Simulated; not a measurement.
**Magnetic and orbital states of VN**

We look at VN: an unrelaxed test cell, picked because its SCF is hard, with 2 atoms per cell.

```
V N
1.0
     0.00000    2.07000    2.07000
     2.07000    0.00000    2.07000
     2.07000    2.07000    0.00000
V N
1 1
Direct
  0.00000 0.00000 0.00000
  0.52089 0.49933 0.47992
```

Site labels below count the atoms in this order, from 1.

Theory: DFT, PBE+U, norm-conserving potentials, plane waves, scalar-relativistic (development build ahead of 0.2.0).

* Hubbard term (Dudarev form): U − J = 3 eV on V d
* Plane-wave cutoff: 1240 eV
* k-point mesh: spacing 0.3 per Å
* Occupations: Fermi–Dirac smearing, 0.1 eV
* Valence electrons: 18

Moments by site are taken inside atomic spheres; the rest lies between them.

A static U favours moments and orbital order; the result depends on U and need not be the measured state. With one magnetic atom in the cell its copies can only be parallel; orders in a larger cell may lie lower.

Default search: extra SCF cycles where an unstable direction or a doubtful shell filling shows. The standard search may also try other magnetic orders and fillings, and need not reach the lowest state. With a search on, the program may also reshape the start on open shells. Ends within 0.2 meV/atom and 0.1 μB count as one state.

| start | iterations | final moments of V1 (μB) | total (μB) | F − F(lowest) (meV/atom) |
| --- | --- | --- | --- | --- |
| occupation matrices typed (V1 up 2.7 in mixed orbitals, V1 down 0.89 in mixed orbitals), default search for lower states [spin density started apart from these, at V1 2.00 μB] | 15 | 1.44 | 1.83 | 0.8 |
| occupation matrices typed (V1 up 2.7 in mixed orbitals, V1 down 0.89 in mixed orbitals), occupations held until converged, default search for lower states [spin density started apart from these, at V1 2.00 μB] | 20 | 1.44 | 1.83 | 0.8 |
| standard search for lower states [V1 2.00 μB] | 87 | 1.44 | 1.83 | 0.0 |

Distinct self-consistent solutions found: 2, from 3 converged runs. The lowest is spin-polarised, site moments V1 1.44 μB, total 1.83 μB per cell; it was reached by the start “standard search for lower states [V1 2.00 μB]”. The search isn't exhaustive: larger magnetic cells and non-collinear orders weren't tried. States within about 5 meV/atom are too close for this mesh, smearing and search to settle their order.

Cost: 3 timed runs behind this (PBE+U single point; inputs of 2 atoms) took 68 s to 15 min of wall time each, on 2 threads (processor not recorded).
